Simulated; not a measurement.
**4 guesses for LiZr4N3 and where they end**

Method: DFT PBE, scalar-relativistic, plane waves, PAW. All cells share a 420 eV cutoff and Γ-centred k meshes spaced about 0.3 Å⁻¹ or finer (0.25 for metals, 2π included). No spin polarisation in the final relaxations.

Each guess was relaxed in cell and atoms at zero pressure, within the symmetry of its start. Temperature and zero-point effects are left out. Coordination counts N atoms around Li and Zr (those within 1.25 times the shortest such distance or 1.15 times the sum of covalent radii; a plus sign parts nearer from farther groups; the shortest distance is added where it is long for a bond; a slash parts the counts of unlike sites).

```json
{"guess": "1", "made from": "a cell proposed by chemical analogy", "start group": "R-3m", "V start (Å³/atom)": "13.1", "end group": "R-3m", "V end (Å³/atom)": "14.9", "coordination at the end": "Li 6 from 4.3 Å, Zr 3/6", "gap on mesh (eV)": "0", "E over the lowest end (meV/atom)": "0"}
{"guess": "2", "made from": "CrFe3Sb4 type", "start group": "P-3m1", "V start (Å³/atom)": "11.9", "end group": "P-3m1", "V end (Å³/atom)": "15.0", "coordination at the end": "Li 2 from 3.9 Å, Zr 3/6", "gap on mesh (eV)": "0", "E over the lowest end (meV/atom)": "56"}
{"guess": "3", "made from": "a cell proposed by chemical analogy", "start group": "P6_3/mmc", "V start (Å³/atom)": "14.2", "end group": "P6_3/mmc", "V end (Å³/atom)": "15.1", "coordination at the end": "Li 6+6 from 4.3 Å, Zr 3/6", "gap on mesh (eV)": "0", "E over the lowest end (meV/atom)": "58"}
{"guess": "4", "made from": "a cell proposed by chemical analogy", "start group": "P6_3/mmc", "V start (Å³/atom)": "14.2", "end group": "?", "V end (Å³/atom)": "?", "coordination at the end": "?", "gap on mesh (eV)": "?", "E over the lowest end (meV/atom)": "?"}
```

Guess 4 as it starts:

Space group P6_3/mmc (No. 194). a = 3.250 Å, b = 3.250 Å, c = 24.800 Å, α = 90.00°, β = 90.00°, γ = 120.00°
| atom | site | symmetry | x | y | z |
| --- | --- | --- | --- | --- | --- |
| Li | 2c | -6m2 | 0.6667 | 0.3333 | 0.7500 |
| Zr | 4e | 3m. | 0.0000 | 0.0000 | 0.8440 |
| Zr | 4f | 3m. | 0.6667 | 0.3333 | 0.9460 |
| N | 4f | 3m. | 0.3333 | 0.6667 | 0.8950 |
| N | 2a | -3m. | 0.0000 | 0.0000 | 0.0000 |

Question: Fill in the missing row: what does this guess relax into, and where does it rank?

Answer: It ends in space group P6_3/mmc (No. 194), with a = 3.243 Å, c = 26.440 Å, 15.1 Å³/atom and no gap. It lies 8 meV/atom over the lowest end, within the noise of guess 1 and below guess 2. Counting N atoms around Li and Zr, this end has Li 6+6 from 4.4 Å, Zr 3/6 and the lowest (guess 1) has Li 6 from 4.3 Å, Zr 3/6.

```cif
data_structure
_symmetry_space_group_name_H-M 'P 1'
_symmetry_Int_Tables_number 1
_cell_length_a 3.2432
_cell_length_b 3.2432
_cell_length_c 26.4399
_cell_angle_alpha 90.000
_cell_angle_beta 90.000
_cell_angle_gamma 120.000
_cell_volume 240.85
loop_
_atom_site_label
_atom_site_type_symbol
_atom_site_fract_x
_atom_site_fract_y
_atom_site_fract_z
_atom_site_occupancy
Li1 Li 0.66667 0.33333 0.75000 1
Li2 Li 0.33333 0.66667 0.25000 1
Zr1 Zr 0.00000 0.00000 0.85166 1
Zr2 Zr 0.66667 0.33333 0.94838 1
Zr3 Zr 0.00000 0.00000 0.14834 1
Zr4 Zr 0.33333 0.66667 0.05162 1
Zr5 Zr 0.00000 0.00000 0.64834 1
Zr6 Zr 0.66667 0.33333 0.55162 1
Zr7 Zr 0.00000 0.00000 0.35166 1
Zr8 Zr 0.33333 0.66667 0.44838 1
N1 N 0.33333 0.66667 0.89949 1
N2 N 0.66667 0.33333 0.10051 1
N3 N 0.00000 0.00000 0.00000 1
N4 N 0.33333 0.66667 0.60051 1
N5 N 0.66667 0.33333 0.39949 1
N6 N 0.00000 0.00000 0.50000 1
```

Formation energies are uncorrected and refer to the elements' standard structures at the same level (N₂ as a molecule).

Question: Is the lowest end bound against the elements?

Answer: Yes: its formation energy is −1.24 eV/atom. Whether it is stable depends on the other phases of the system, which aren't compared here.

For metals, differences of a few meV/atom aren't resolved. Cells relaxed within their symmetry can be saddle points. A lower structure may well exist outside this small set. Some types were kept out of the candidates beforehand, so the set may lack a known form.

Time and hardware: 8 of the runs behind this (PBE cell relaxation; inputs of 8 to 16 atoms) took 13 s to 2.8 min of wall time each (median 46 s), on one thread of Intel Xeon 6975P-C (Granite Rapids). Launch command: `dft run input.yaml --threads 1 --pin off --max-ram 2560MiB --backend cpu --events-out ev --progress --plain --runs-dir out`. The hosts were shared, so the times are rough. The program was a development build.
